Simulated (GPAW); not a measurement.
CrO2:

```
Cr O
1.0
     0.00000    2.33684    2.33684
     2.33684    0.00000    2.33684
     2.33684    2.33684    0.00000
Cr O
1 2
Direct
  0.00000 0.00000 0.00000
  0.25000 0.25000 0.25000
  0.75000 0.75000 0.75000
```

Measurements of this composition are mostly on another form, of space group No. 136.

Base run:

| Property | Result |
| --- | --- |
| Program | GPAW 26.7.0 |
| Functional | PBEsol |
| Potentials or basis | PAW data sets generated in the run's folder for this functional |
| Cutoff | 800 eV |
| Basis | pw |
| k mesh | 7 × 7 × 7 |
| Occupations | gaussian, width 0.05 eV |
| Spin | collinear spin, ferromagnetic start |
| Starting moments | [3.0, 0.0, 0.0] μB |
| Hubbard terms | Cr d U = 5 eV |

Its results: pressure 13.1 GPa; site moments Cr +2.66; O -0.26 μB.

**Question.** The run is repeated on the same cell with these changes: moments at the start from [3.0, 0.0, 0.0] to [4.0, 0.0, 0.0]; fixed moment from none to 4 μB. What comes out?

**Answer.** Pressure 42.4 GPa; site moments Cr +3.20; O +0.19 μB.

Caveats: a cell with one magnetic atom can't hold antiferromagnetic order, which such compounds often take; the pressure on the cell as given is tens of GPa (some runs); the total moment is fixed, so each spin has its own Fermi level (some runs).

Time and hardware: of two timed runs behind this (PBEsol+U single point; inputs of 3 atoms), the shorter took 34 s of wall time and the longer 40 s, on one thread of Arm Neoverse V1. The hosts were shared, so the times are rough.
